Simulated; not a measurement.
Set up this calculation, as the native input.

| Item | Value |
| --- | --- |
| Task | single point |
| Functional | LDA |
| Potentials or basis | built-in PAW |
| Cutoff | 420 eV (not typed: the program's choice for these potentials) |
| k mesh | 7 × 7 × 7 |
| Occupations | gaussian, width 0.05 eV |
| Spin | collinear spin, program default start |
| Fixed moment | 0 μB |

MnO:

```xyz
2
Lattice="2.9695 0.0000 0.0000 -1.4847 2.5717 0.0000 0.0000 0.0000 2.8981" Properties=species:S:1:pos:R:3 pbc="T T T"
Mn    0.0000    0.0000    0.0000
O     1.4847    0.8572    1.4490
```

Measurements of this composition are mostly on another form, of space group No. 225.

These files were run (other wordings do the same):

input.yaml

```yaml
crystal:
  lattice:
    - [2.96948591, 0.0, 0.0]
    - [-1.48474296, 2.57165023, 0.0]
    - [0.0, 0.0, 2.89807113]
  atoms:
    - { symbol: Mn, position: [0.0, 0.0, 0.0] }
    - { symbol: O, position: [0.6666666667, 0.3333333333, 0.5] }
hamiltonian:
  xc: lda
  pseudopotentials: { kind: paw }
magnetization:
  spin_polarized: true
  initial_magnetization: 0.0
  spin_locking: { lock_magnetization: hard }
kpoints:
  mp_grid: { grid: [7, 7, 7] }
scf:
  occupations: { method: gaussian, width: 0.05 }
output:
  forces: true
  stress: true
  eigenvalues: true
```

Potentials or basis: built-in PAW.

Launch:

```console
$ dft run input.yaml --threads 2 --pin off --max-ram 5632MiB --backend cpu --events-out ev --progress --plain --runs-dir out
```

It gave:

```json
{"Pressure": "-48.2 GPa", "Net moment": "0.00 μB per cell", "Absolute moment": "0.00 μB per cell"}
```

Caveat: the pressure on the cell as given is tens of GPa; the pressure holds a Pulay correction of +0.8 GPa for the finite cutoff; the total moment is fixed, so each spin has its own Fermi level; the PAW data sets come from PBE, with cores solved anew for the run's functional, which leaves a small shift of forces and pressure; the thresholds are loose for stress.

It took 4 s on 2 threads of Arm Neoverse V1, on a shared host, peak memory 0.29 GiB.
